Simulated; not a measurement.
Suppose MnS takes space group P-6m2 (No. 187), with Mn on 1e; S on 1d. A trial structure of MnS was built thus: 6-connected net, two elements alternating.

The calculation used DFT PBE, scalar-relativistic, plane waves, PAW. Cutoff 420 eV, Γ-centred mesh, Gaussian smearing, collinear spin.

Formation energies are uncorrected and refer to the elements' standard structures at the same level.

Q: Which cell and coordinates does it relax to?

A:

Space group P-6m2 (No. 187). a = 3.236 Å, b = 3.236 Å, c = 3.107 Å, α = 90.00°, β = 90.00°, γ = 120.00°
```
atom  site  symmetry       x       y       z
  Mn    1e      -6m2  0.6667  0.3333  0.0000
   S    1d      -6m2  0.3333  0.6667  0.5000
```

It has the tungsten carbide type. Mn has 6 S at 2.43 Å; S has 6 Mn at 2.43 Å. Another local minimum with the same sites may exist.

Q: Where does its energy lie, and is it a metal?

A: The formation energy is −0.33 eV/atom, the gap on the 18×18×18 mesh of the 2-atom cell is 0 eV (a metal) and the net moment per atom is 1.49 μB. The moment by site is Mn 2.9 μB. A negative formation energy is needed for stability but isn't enough: competing phases decide.

The last run used collinear spin and Gaussian smearing of 0.10 eV. No Hubbard U is applied to the 3d shell of Mn. The reference form of S is held partly by dispersion forces, which this level lacks. Another magnetic order may lie lower. A structure relaxed within its symmetry needn't be a true minimum. Site moments count only spheres around the atoms; the net moment includes the space between them.

Wall time of the runs with 2 atoms in the input, where recorded: PBE single point, 4.2 s; PBE cell relaxation (2 runs), 15 s to 2.2 min each. They ran on one thread of Arm Neoverse V2. Launch command: `dft run input.yaml --threads 1 --pin off --max-ram 2560MiB --backend cpu --events-out ev --progress --plain --runs-dir out`. The times give a sense of scale, and aren't a controlled comparison. The hosts were shared, so the times are rough. The program was a development build.
